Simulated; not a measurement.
Two states of NiSb

```yaml
crystal:
  lattice:
    - [5.38173, 2.69087, 2.69087]
    - [2.69087, 5.38173, 2.69087]
    - [2.69087, 2.69087, 5.38173]
  atoms:
    - { symbol: Ni, position: [0.00000, 0.00000, 0.00000] }
    - { symbol: Ni, position: [0.50000, 0.50000, 0.50000] }
    - { symbol: Sb, position: [0.25000, 0.25000, 0.25000] }
    - { symbol: Sb, position: [0.75000, 0.75000, 0.75000] }
```

Level: PBE, with U_eff = 6.67 eV on Ni d (all-electron-ortho-atomic projectors); 420 eV; 6×6×6 Γ-centred mesh; fermi-dirac occupations (width 0.0548 eV); the program, fixed geometry.

State A: Ni1 up, Ni2 down (collinear spin). State B: Ni1 up, Ni2 up (collinear spin).

Problem. Compare the two self-consistent states.

Solution. State B is lower by 19.3 meV an atom at zero smearing.

```
state  free energy (meV/atom)  largest moment in a small sphere (μB)  net moment (μB/cell)  gap on mesh (eV)  pressure (GPa)  largest force (eV/Å)
    A                    19.6                                   0.90                  0.00             metal             4.3                  0.47
    B                     0.0                                   0.86                  1.37             metal             3.5                  0.00
```

Origin: a known structure type with other elements, at an estimated volume, so it need not be a known compound. Caveats: the k mesh is coarse if the cell is a metal.

Cost: of two timed runs behind this (inputs of 4 atoms), the shorter took 2.3 min of wall time and the longer 2.5 min, on one thread (processor not recorded). The program was a development build.
